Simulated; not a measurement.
# What a trial cell of Si6Ge relaxes into

Computed with an electronic-structure code, DFT PBE, scalar-relativistic, plane waves, PAW. Cutoff 420 eV, Gaussian smearing, Γ-centred meshes. Cell and atoms relax first on a coarse mesh, the cell is then made exact in the group found at 0.06 to 0.08 Å, and last on a converged mesh; the steps can't lower the symmetry of their start. No spin polarisation.

The cell of Si6Ge is invented: random cell by space group and Wyckoff sites (Cm, No. 8). The dimensions are guesses.

```cif
data_structure
_symmetry_space_group_name_H-M 'Cm'
_symmetry_Int_Tables_number 8
_cell_length_a 4.4246
_cell_length_b 6.2562
_cell_length_c 8.7814
_cell_angle_alpha 90.000
_cell_angle_beta 101.423
_cell_angle_gamma 90.000
_cell_volume 238.27
loop_
_atom_site_label
_atom_site_type_symbol
_atom_site_symmetry_multiplicity
_atom_site_Wyckoff_symbol
_atom_site_fract_x
_atom_site_fract_y
_atom_site_fract_z
_atom_site_occupancy
Si1 Si 4 b 0.66600 0.80528 0.04896 1
Si2 Si 2 a 0.04365 0.00000 0.73715 1
Si3 Si 4 b 0.75790 0.76184 0.58672 1
Si4 Si 2 a 0.44727 0.00000 0.21490 1
Ge1 Ge 2 a 0.48297 0.00000 0.47923 1
```

Formation energies are uncorrected and refer to the elements' standard structures at the same level.

Question: Which structure results?

Answer: The symmetry stays Cm (No. 8). The volume per atom grows by 3.5 %, from 17.0 to 17.6 Å³. The shortest distance goes from 2.03 Å (Si–Ge) to 2.38 Å (Si–Si). The end is written in a standard setting, so origin, axes and order of atoms can differ from the start's. Conventional cell: a = 5.213 Å, b = 5.400 Å, c = 8.860 Å, β = 98.7°. Around Si on a site of symmetry 1 lie 7 Si at 2.40–2.79 Å and 1 Si at 3.00 Å; Si on a site of symmetry m is surrounded by 4 Si at 2.46–2.49 Å and 4 Si at 2.78–2.79 Å; around Si on a second site of symmetry 1 lie 2 Si at 2.38–2.46 Å, 1 Ge at 2.54 Å, 2 Si at 2.63 Å, 1 Si at 2.78 Å, 1 Ge at 2.85 Å and 1 Si at 3.02 Å; around Si on a second site of symmetry m lie 2 Si at 2.44 Å, 1 Ge at 2.64 Å and 2 Si at 2.66 Å; around Ge lie 3 Si at 2.54–2.64 Å and 2 Si at 2.85 Å.

```
Si Ge
1.0
     2.60641   -2.70003    0.00000
     2.60641    2.70003    0.00000
    -1.34580    0.00000    8.75743
Si Ge
6 1
Direct
  0.01533 0.45991 0.02136
  0.45991 0.01533 0.02136
  0.84526 0.84526 0.81622
  0.67114 0.23020 0.61462
  0.23020 0.67114 0.61462
  0.60696 0.60696 0.21347
  0.05218 0.05218 0.40100
```

Question: How does it come out in energy, and is it a metal?

Answer:

| Property | Result |
| --- | --- |
| Formation energy | +0.41 eV/atom |
| Gap on the 8×8×4 mesh of the 7-atom cell | 0 eV (a metal) |

The separate elements lie lower, so it is unstable against them.

The last run used Gaussian smearing of 0.10 eV. A later test with randomly moved atoms came back to the same energy, though modes that don't fit the test's cell weren't probed. Another cell of the same search, in Pm, lies 188 meV/atom lower, so this cell isn't the stable form at this level.

Time and hardware: 4 of the runs behind this (inputs of 7 to 14 atoms; 1 unconverged or failed) lasted 35 s to 2.3 min of wall time each, on 1 to 4 threads of Intel Xeon Platinum 8488C (Sapphire Rapids). Launch command of the longest: `dft run input.yaml --threads 4 --pin off --max-ram 10240MiB --backend cpu --events-out ev --progress --plain --runs-dir out`. The hosts were shared, so the times are rough. The program was a development build.
